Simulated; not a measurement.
Structure relaxation of Cu3Au

All numbers below come from DFT PBE, scalar-relativistic, plane waves, PAW. Cutoff 420 eV, Γ-centred k mesh, Gaussian smearing, no spin polarisation in the final step.

The start puts Cu3Au on the TiAl3 (D0_22) structure type (I4/mmm, No. 139), with Au in place of Ti, Cu in place of Al, at a guessed volume.

```
Cu Au
1.0
    -1.80200    1.80200    4.02525
     1.80200   -1.80200    4.02525
     1.80200    1.80200   -4.02525
Cu Au
3 1
Direct
  0.50000 0.50000 0.00000
  0.25000 0.75000 0.50000
  0.75000 0.25000 0.50000
  0.00000 0.00000 0.00000
```

Cell and atoms relax at zero pressure; the relaxation can't lower the symmetry of the start. After a coarse first stage the cell is made exact in the group found at 0.06 Å.

Formation energies are uncorrected and refer to the elements' standard structures at the same level.

Problem. Describe the relaxed structure.

Solution. It keeps I4/mmm (No. 139). The result has the TiAl3 (D0_22) structure. Conventional cell: a = 3.781 Å, c = 7.572 Å. Cu on Wyckoff site b (1 atom of the primitive cell) has 4 Au at 2.67 Å and 8 Cu at 2.68 Å; around Cu on Wyckoff site d (2 atoms of the primitive cell) lie 8 Cu at 2.67–2.68 Å and 4 Au at 2.68 Å; Au has 12 Cu at 2.67–2.68 Å.

Space group I4/mmm (No. 139). a = 3.781 Å, b = 3.781 Å, c = 7.572 Å, α = 90.00°, β = 90.00°, γ = 90.00°
```csv
atom,site,symmetry,x,y,z
Cu,2b,4/mmm,0.5000,0.5000,0.0000
Cu,4d,-4m2,0.5000,0.0000,0.2500
Au,2a,4/mmm,0.0000,0.0000,0.0000
```

Problem. What are its volume, energy, density and gap?

Solution. The volume per atom is 13.53 Å³. The density is 11.89 g/cm³ and the energy over the elements is -0.04 eV/atom. The gap on the 18×18×18 mesh is 0 eV (a metal).

The final run used a 18×18×18 mesh on its 4-atom cell and 0.10 eV smearing. For metals, differences of a few meV/atom aren't resolved. Spin–orbit coupling is left out. Symmetry constrained the relaxation, so the result can be a saddle point.

Cost: 3 runs of about 7.9 core-minutes in all, on Arm Neoverse V1 (shared hosts).